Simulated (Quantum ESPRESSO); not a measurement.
# Simulated XPS, UPS and emission spectra of KZnF3, part 12 of 21

Wanted: projected DOS of KZnF3, weighted into photoemission and X-ray emission spectra, at several levels of theory.

Quantum ESPRESSO 7.5; DFT, PBE, plane waves, ultrasoft GBRV pseudopotentials, scalar-relativistic (the session's first sound run).

So far, pressure (GPa): step 2 (the base run: self-consistent run) 3.95; step 6 (LDA ultrasoft GBRV, potentials gbrv-LDA-1.5) -5.31; step 10 (PBEsol ultrasoft GBRV, potentials gbrv-PBEsol-1.5) -0.414.

## (13) With PBEsol: bands

Level of this step: DFT, PBEsol, plane waves, ultrasoft GBRV pseudopotentials, scalar-relativistic (Quantum ESPRESSO).

The bands are solved at chosen points on the fixed potential.

bands.in

```
&control
  calculation = 'bands'
  prefix = 'pes'
  outdir = './tmp'
  pseudo_dir = './pp'
  verbosity = 'high'
/
&system
  ibrav = 0
  nat = 5
  ntyp = 3
  ecutwfc = 40.0
  ecutrho = 200.0
  occupations = 'smearing'
  nbnd = 39
  smearing = 'fd'
  degauss = 0.00147
/
&electrons
  conv_thr = 3e-08
  mixing_beta = 0.5
  electron_maxstep = 120
  diago_full_acc = .true.
/
ATOMIC_SPECIES
Zn 65.3800 zn_pbesol_v1.uspp.F.UPF
K 39.0983 k_pbesol_v1.4.uspp.F.UPF
F 18.9984 f_pbesol_v1.4.uspp.F.UPF
CELL_PARAMETERS angstrom
 4.050000000 0.000000000 0.000000000
 0.000000000 4.050000000 0.000000000
 0.000000000 0.000000000 4.050000000
ATOMIC_POSITIONS crystal
Zn 0.500000000 0.500000000 0.500000000
K 0.000000000 0.000000000 0.000000000
F 0.500000000 0.000000000 0.500000000
F 0.000000000 0.500000000 0.500000000
F 0.500000000 0.500000000 0.000000000
K_POINTS crystal
92
 0.00000000 0.00000000 0.00000000 1
 0.00000000 0.03333333 0.00000000 1
 0.00000000 0.06666667 0.00000000 1
 0.00000000 0.10000000 0.00000000 1
 0.00000000 0.13333333 0.00000000 1
 0.00000000 0.16666667 0.00000000 1
 ! [... 84 more points ...]
 0.50000000 0.50000000 0.03333333 1
 0.50000000 0.50000000 0.00000000 1
```

Command:

```bash
OMP_NUM_THREADS=1 mpirun -n 4 pw.x -nk 4 -in bands.in > bands.out
```

The log of the run:

```text
[banner, memory and clock lines left out]
Program PWSCF v.7.5 starts

          URL

     Atomic positions and unit cell read from directory:
     ./tmp/pes.save/

     Message from routine setup:
     using ibrav=0 with symmetry is DISCOURAGED, use correct ibrav instead

     G-vector sticks info

     bravais-lattice index     =            0
     lattice parameter (alat)  =       7.6534  a.u.
     unit-cell volume          =     448.2927 (a.u.)^3
     number of atoms/cell      =            5
     number of atomic types    =            3
     number of electrons       =        50.00
     number of Kohn-Sham states=           39
     kinetic-energy cutoff     =      40.0000  Ry
     charge density cutoff     =     200.0000  Ry
     Exchange-correlation= SLA  PW   PSX  PSC
                           (   1   4  10   8   0   0   0)

     celldm(1)=   7.653391  celldm(2)=   0.000000  celldm(3)=   0.000000
     celldm(4)=   0.000000  celldm(5)=   0.000000  celldm(6)=   0.000000

     crystal axes: (cart. coord. in units of alat)
               a(1) = (   1.000000   0.000000   0.000000 )
               a(2) = (   0.000000   1.000000   0.000000 )
               a(3) = (   0.000000   0.000000   1.000000 )

     reciprocal axes: (cart. coord. in units 2 pi/alat)
               b(1) = (  1.000000  0.000000  0.000000 )
               b(2) = (  0.000000  1.000000  0.000000 )
               b(3) = (  0.000000  0.000000  1.000000 )

     PseudoPot. # 1 for Zn read from file:
     ./pp/zn_pbesol_v1.uspp.F.UPF
     Pseudo is Ultrasoft, Zval = 20.0
     Generated by new atomic code, or converted to UPF format
     Using radial grid of  943 points,  6 beta functions with:
                l(1) =   0
                l(2) =   0
                l(3) =   1
                l(4) =   1
                l(5) =   2
                l(6) =   2
     Q(r) pseudized with  8 coefficients,  rinner =    1.100   1.100   1.100
                                                       1.100   1.100

     PseudoPot. # 2 for K  read from file:
     ./pp/k_pbesol_v1.4.uspp.F.UPF
     Pseudo is Ultrasoft + core correction, Zval =  9.0
     Generated by new atomic code, or converted to UPF format
     Using radial grid of  841 points,  6 beta functions with:
                l(1) =   0
                l(2) =   0
                l(3) =   1
                l(4) =   1
                l(5) =   2
                l(6) =   2
     Q(r) pseudized with  6 coefficients,  rinner =    1.500   1.500   1.500
                                                       1.500   1.500

     PseudoPot. # 3 for F  read from file:
     ./pp/f_pbesol_v1.4.uspp.F.UPF
     Pseudo is Ultrasoft, Zval =  7.0
     Generated by new atomic code, or converted to UPF format
     Using radial grid of  799 points,  4 beta functions with:
                l(1) =   0
                l(2) =   0
                l(3) =   1
                l(4) =   1
     Q(r) pseudized with  8 coefficients,  rinner =    0.950   0.950   0.950

     atomic species   valence    mass     pseudopotential
     Zn               20.00    65.38000     Zn( 1.00)
     K                 9.00    39.09830     K ( 1.00)
     F                 7.00    18.99840     F ( 1.00)

     48 Sym. Ops., with inversion, found

                                    s                        frac. trans.

      isym =  1     identity

 cryst.   s( 1) = (     1          0          0      )
                  (     0          1          0      )
                  (     0          0          1      )

 cart.    s( 1) = (  1.0000000  0.0000000  0.0000000 )
                  (  0.0000000  1.0000000  0.0000000 )
                  (  0.0000000  0.0000000  1.0000000 )

      isym =  2     180 deg rotation - cart. axis [0,0,1]

 cryst.   s( 2) = (    -1          0          0      )
                  (     0         -1          0      )
                  (     0          0          1      )

 cart.    s( 2) = ( -1.0000000  0.0000000  0.0000000 )
                  (  0.0000000 -1.0000000  0.0000000 )
                  (  0.0000000  0.0000000  1.0000000 )

      isym =  3     180 deg rotation - cart. axis [0,1,0]

 cryst.   s( 3) = (    -1          0          0      )
                  (     0          1          0      )
                  (     0          0         -1      )

 cart.    s( 3) = ( -1.0000000  0.0000000  0.0000000 )
                  (  0.0000000  1.0000000  0.0000000 )
                  (  0.0000000  0.0000000 -1.0000000 )

      isym =  4     180 deg rotation - cart. axis [1,0,0]

 cryst.   s( 4) = (     1          0          0      )
                  (     0         -1          0      )
                  (     0          0         -1      )

 cart.    s( 4) = (  1.0000000  0.0000000  0.0000000 )
                  (  0.0000000 -1.0000000  0.0000000 )
                  (  0.0000000  0.0000000 -1.0000000 )

      isym =  5     180 deg rotation - cart. axis [1,1,0]

 cryst.   s( 5) = (     0          1          0      )
[...]
cart.    s( 5) = (  0.0000000  1.0000000  0.0000000 )
[...]
isym =  6     180 deg rotation - cart. axis [1,-1,0]

 cryst.   s( 6) = (     0         -1          0      )
[...]
cart.    s( 6) = (  0.0000000 -1.0000000  0.0000000 )
[...]
isym =  7      90 deg rotation - cart. axis [0,0,-1]

 cryst.   s( 7) = (     0         -1          0      )
[...]
cart.    s( 7) = (  0.0000000  1.0000000  0.0000000 )
[...]
isym =  8      90 deg rotation - cart. axis [0,0,1]

 cryst.   s( 8) = (     0          1          0      )
[...]
cart.    s( 8) = (  0.0000000 -1.0000000  0.0000000 )
[...]
isym =  9     180 deg rotation - cart. axis [1,0,1]

 cryst.   s( 9) = (     0          0          1      )
[...]
cart.    s( 9) = (  0.0000000  0.0000000  1.0000000 )
[...]
isym = 10     180 deg rotation - cart. axis [-1,0,1]

 cryst.   s(10) = (     0          0         -1      )
[...]
cart.    s(10) = (  0.0000000  0.0000000 -1.0000000 )
[...]
isym = 11      90 deg rotation - cart. axis [0,1,0]

 cryst.   s(11) = (     0          0         -1      )
[...]
cart.    s(11) = (  0.0000000  0.0000000  1.0000000 )
[...]
isym = 12      90 deg rotation - cart. axis [0,-1,0]

 cryst.   s(12) = (     0          0          1      )
[...]
cart.    s(12) = (  0.0000000  0.0000000 -1.0000000 )
[...]
isym = 13     180 deg rotation - cart. axis [0,1,1]

[...]
k(   90) = (   0.5000000   0.5000000   0.0666667), wk =   0.0217391
        k(   91) = (   0.5000000   0.5000000   0.0333333), wk =   0.0217391
        k(   92) = (   0.5000000   0.5000000   0.0000000), wk =   0.0217391

     Dense  grid:    21367 G-vectors     FFT dimensions: (  36,  36,  36)

     Smooth grid:    15419 G-vectors     FFT dimensions: (  32,  32,  32)

     Dynamical RAM for                 wfc:       1.14 MB

     Dynamical RAM for     wfc (w. buffer):       1.14 MB

     Dynamical RAM for           str. fact:       0.98 MB

     Dynamical RAM for           local pot:       0.00 MB

     Dynamical RAM for          nlocal pot:       1.75 MB

     Dynamical RAM for                qrad:       3.41 MB

     Dynamical RAM for          rho,v,vnew:       2.05 MB

     Dynamical RAM for           G-vectors:       1.34 MB

     Dynamical RAM for          h,s,v(r/c):       0.28 MB

     Dynamical RAM for          <psi|beta>:       0.04 MB

     Dynamical RAM for                 psi:       2.28 MB

     Dynamical RAM for                hpsi:       2.28 MB

     Dynamical RAM for                spsi:       2.28 MB

     Dynamical RAM for      wfcinit/wfcrot:       2.31 MB

     Dynamical RAM for           addusdens:      15.65 MB

     The potential is recalculated from file :
     ./tmp/pes.save/charge-density

     Starting wfcs are   33 randomized atomic wfcs +    6 random wfcs

     Band Structure Calculation
     Davidson diagonalization with overlap

     Computing kpt #:     1  of    23 on this pool

     Computing kpt #:     2  of    23 on this pool

     Computing kpt #:     3  of    23 on this pool

     Computing kpt #:     4  of    23 on this pool

     Computing kpt #:     5  of    23 on this pool

     Computing kpt #:     6  of    23 on this pool

     Computing kpt #:     7  of    23 on this pool

     Computing kpt #:     8  of    23 on this pool

     Computing kpt #:     9  of    23 on this pool

     Computing kpt #:    10  of    23 on this pool

     Computing kpt #:    11  of    23 on this pool

     Computing kpt #:    12  of    23 on this pool

     Computing kpt #:    13  of    23 on this pool

     Computing kpt #:    14  of    23 on this pool

     Computing kpt #:    15  of    23 on this pool

     Computing kpt #:    16  of    23 on this pool

     Computing kpt #:    17  of    23 on this pool

     Computing kpt #:    18  of    23 on this pool

     Computing kpt #:    19  of    23 on this pool

     Computing kpt #:    20  of    23 on this pool

     Computing kpt #:    21  of    23 on this pool

     Computing kpt #:    22  of    23 on this pool

     Computing kpt #:    23  of    23 on this pool

     ethr =  6.00E-11,  avg # of iterations = 44.2

     End of band structure calculation

          k = 0.0000 0.0000 0.0000 (  1935 PWs)   bands (ev):

  -117.3378 -71.7139 -71.7139 -71.7139 -22.1792 -16.7827 -16.1373 -16.1373
    -5.7303  -5.7303  -5.7303   0.5268   0.5268   0.5268   1.2116   1.2116
     1.2116   1.5446   1.5446   2.6512   2.6512   2.6512   2.8599   2.8599
     2.8599   8.3805  13.3268  13.3268  13.9770  15.6798  15.6798  15.6798
    18.6909  18.6909  18.6909  23.8212  23.8212  23.8212  24.6065

          k = 0.0000 0.0333 0.0000 (  1927 PWs)   bands (ev):

  -117.3378 -71.7139 -71.7139 -71.7139 -22.1790 -16.7813 -16.1386 -16.1372
    -5.7298  -5.7297  -5.7297   0.4960   0.5273   0.5273   1.2077   1.2077
     1.2117   1.5446   1.5670   2.6487   2.6530   2.6530   2.8573   2.8602
     2.8602   8.4037  13.3366  13.3379  13.9866  15.6805  15.6805  15.6830
    18.6811  18.6993  18.6993  23.7681  23.7681  23.7941  24.5503

          k = 0.0000 0.0667 0.0000 (  1907 PWs)   bands (ev):

  -117.3378 -71.7139 -71.7139 -71.7139 -22.1782 -16.7772 -16.1425 -16.1370
    -5.7293  -5.7277  -5.7277   0.4122   0.5288   0.5288   1.1961   1.1961
     1.2118   1.5446   1.6249   2.6413   2.6583   2.6583   2.8500   2.8616
     2.8616   8.4726  13.3657  13.3694  14.0164  15.6824  15.6824  15.6925
    18.6521  18.7244  18.7244  23.6229  23.6229  23.7159  24.3878

          k = 0.0000 0.1000 0.0000 (  1903 PWs)   bands (ev):

  -117.3378 -71.7139 -71.7139 -71.7139 -22.1770 -16.7704 -16.1488 -16.1366
    -5.7289  -5.7252  -5.7252   0.2937   0.5312   0.5312   1.1774   1.1774
     1.2120   1.5447   1.6995   2.6295   2.6660   2.6660   2.8407   2.8641
     2.8641   8.5850  13.4129  13.4162  14.0690  15.6851  15.6851  15.7079
    18.6060  18.7661  18.7661  23.4138  23.4138  23.5938  24.1378

          k = 0.0000 0.1333 0.0000 (  1903 PWs)   bands (ev):

[...]
18.5457  18.8242  18.8242  23.1677  23.1677  23.4388  23.8208

          k = 0.0000 0.1667 0.0000 (  1903 PWs)   bands (ev):

[...]
18.4750  18.8985  18.8985  22.9032  22.9032  23.2619  23.4565

          k = 0.0000 0.2000 0.0000 (  1915 PWs)   bands (ev):

[...]
18.3979  18.9883  18.9883  22.6309  22.6309  23.0614  23.0736

          k = 0.0000 0.2333 0.0000 (  1923 PWs)   bands (ev):

[...]
18.3176  19.0934  19.0934  22.3578  22.3578  22.6513  22.8829

          k = 0.0000 0.2667 0.0000 (  1923 PWs)   bands (ev):

[...]
18.2351  19.2132  19.2132  22.0877  22.0877  22.2410  22.6978

          k = 0.0000 0.3000 0.0000 (  1924 PWs)   bands (ev):

[...]
18.1483  19.3470  19.3470  21.8234  21.8234  21.8457  22.5246

          k = 0.0000 0.3333 0.0000 (  1924 PWs)   bands (ev):

[...]
18.0501  19.4941  19.4941  21.4811  21.5659  21.5659  22.3689

          k = 0.0000 0.3667 0.0000 (  1928 PWs)   bands (ev):

[...]
17.9298  19.6538  19.6538  21.1639  21.3163  21.3163  22.2351

          k = 0.0000 0.4000 0.0000 (  1912 PWs)   bands (ev):

[...]
17.7760  19.8254  19.8254  20.9092  21.0756  21.0756  22.1271

          k = 0.0000 0.4333 0.0000 (  1916 PWs)   bands (ev):

[...]
17.5812  20.0080  20.0080  20.7266  20.8436  20.8436  22.0477

          k = 0.0000 0.4667 0.0000 (  1912 PWs)   bands (ev):

[...]
17.3565  20.2008  20.2008  20.6188  20.6213  20.6213  21.9992

          k = 0.0000 0.5000 0.0000 (  1936 PWs)   bands (ev):

[...]
17.2031  20.3803  20.3803  20.4319  20.4319  20.5834  21.9829

[...]
17.2536  17.4789  18.0810  19.7825  19.9020  21.3852  24.8886

          k = 0.4000 0.4000 0.0000 (  1933 PWs)   bands (ev):

[...]
17.1379  17.7713  18.2559  19.9383  20.2090  21.2320  24.8165

          k = 0.3667 0.3667 0.0000 (  1917 PWs)   bands (ev):

[...]
17.0681  18.2098  18.4796  20.0768  20.5768  21.0535  24.6723

          k = 0.3333 0.3333 0.0000 (  1915 PWs)   bands (ev):

[...]
17.0798  18.7313  18.7352  20.1548  20.8805  20.9833  24.3665

          k = 0.3000 0.3000 0.0000 (  1911 PWs)   bands (ev):

[...]
17.1816  18.9757  19.3002  20.1526  20.7577  21.4144  24.1603

          k = 0.2667 0.2667 0.0000 (  1913 PWs)   bands (ev):

[...]
17.3562  19.1540  19.7714  20.1767  20.7517  21.8595  24.0646

          k = 0.2333 0.2333 0.0000 (  1909 PWs)   bands (ev):

[...]
1.1425   1.8360   2.2163   2.4117   2.6108   2.7817   2.7990   2.8832
     3.5627  10.1576  13.9276  14.2210  14.8457  15.6228  15.7979  15.8713
    17.5760  19.2104  19.7348  20.6498  20.9232  22.3099  24.0625

          k = 0.2000 0.2000 0.0000 (  1917 PWs)   bands (ev):

  -117.3378 -71.7139 -71.7139 -71.7139 -22.1639 -16.6873 -16.1969 -16.1571
    -5.7519  -5.7011  -5.6976  -0.1927  -0.0692   0.5652   0.8294   1.0273
     1.1604   1.7880   2.1376   2.4653   2.6136   2.7451   2.7552   2.8785
     3.3846   9.7582  13.8268  14.0190  14.6380  15.6448  15.7678  15.8292
    17.8142  19.1579  19.5246  21.2602  21.2618  22.7570  24.1235

          k = 0.1667 0.1667 0.0000 (  1909 PWs)   bands (ev):

  -117.3378 -71.7139 -71.7139 -71.7139 -22.1680 -16.7154 -16.1805 -16.1508
    -5.7454  -5.7062  -5.7033  -0.0197   0.0526   0.5526   0.9445   1.0756
[... further rows ...]
```

Elapsed: 28 s, on 4 MPI ranks of Arm Neoverse V1, shared host; 1.9 min of CPU time.

Numbers from this step:

```
gap on the path              : 3.703 eV
least direct gap on the path : 5.521 eV
```

Electronic bands along the path, in eV, zero at the valence-band maximum; v1 is the highest filled band, c1 the lowest empty one:

```tsv
point	v4	v3	v2	v1	c1
Γ	-2.02	-1.82	-1.82	-1.82	3.71
0.47 of the way	-1.98	-1.82	-1.78	-1.78	4.71
X	-1.99	-1.68	-1.68	-1.62	6.51
0.47 of the way	-1.89	-1.72	-1.64	-0.72	7.01
M	-1.77	-1.77	-1.46	0.00	8.00
0.47 of the way	-1.87	-1.81	-1.79	-0.92	5.90
Γ	-2.02	-1.82	-1.82	-1.82	3.71
0.47 of the way	-1.99	-1.77	-1.15	-1.15	6.07
R	-1.44	-1.44	0.00	0.00	8.34
0.53 of the way	-1.72	-1.60	-1.23	-0.58	7.35
X	-1.99	-1.68	-1.68	-1.62	6.51
jump to R	-1.44	-1.44	0.00	0.00	8.34
0.53 of the way	-1.69	-1.45	-1.07	0.00	8.12
M	-1.77	-1.77	-1.46	0.00	8.00
```

Side by side:

```tsv
quantity	this run	base run	difference
gap on the path (eV)	3.7032	3.8527	-0.150
least direct gap on the path (eV)	5.5206	5.6726	-0.152
```

The two runs differ clearly in the gap on the path: 3.70 eV against 3.85 eV.

At this level the gap is 3.70 eV on the path.

(Part 12 of 21 ends here.)

[Logs are printed without paths, hosts, clocks, repeated set-up lines and the standing remarks that a program may print on its own settings, such as how far it seeks lower states.]

[Hosts, paths, dates, database ids (printed as entryN), source tags and the programs' standing remarks are cut or masked in the printed files.]

[Maps of the electrostatic potential energy from the unnamed code leave out the sawtooth potential of an applied field or a dipole correction, so their vacuum need not be flat; work functions include it.]

[Peak lists hold at most the 14 tallest peaks of each spectrum; further lines can be left out.]
